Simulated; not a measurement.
The calculation used an electronic-structure code, DFT PBE, scalar-relativistic, plane waves, PAW. Settings: cutoff 420 eV, Γ-centred meshes spaced at most about 0.3 Å⁻¹, and about 0.25 Å⁻¹ or finer for metals (2π included), Gaussian smearing. No spin polarisation.

Temperature and zero-point effects are left out.

Two forms of Sn₄As were relaxed alike.

A. Space group Pm-3m (No. 221), cubic, a = 5.440 Å. Sn on a site of symmetry 4/mmm is surrounded by 2 As at 2.72 Å and 12 Sn at 3.85 Å; Sn on a site of symmetry m-3m has 12 Sn at 3.85 Å; around As lie 6 Sn at 2.72 Å.

B. Space group P4/mmm (No. 123), tetragonal, a = 4.467 Å, c = 7.312 Å. Sn has 2 As at 3.06 Å and 5 Sn at 3.13–3.16 Å; As has 8 Sn at 3.06 Å.

**Question.** Which would you expect to be lower, and how large is the difference?

**Answer.** B is lower, by 285 meV/atom. A has space group Pm-3m (No. 221), 32.2 Å³/atom and no gap on its mesh; B has space group P4/mmm (No. 123), 29.2 Å³/atom and no gap. Counting Sn atoms around As (those within 1.25 times the shortest such distance or 1.15 times the sum of covalent radii; the shortest distance is added where it is long for a bond), A has As 6 and B has As 8 from 3.1 Å. The denser one is the lower, and pressure would at first widen the difference. Even the lower one lies +0.14 eV/atom against the reference forms of the elements (uncorrected), so neither is stable at this level. Both come from invented guesses.

Cells relaxed within their symmetry can be saddle points.
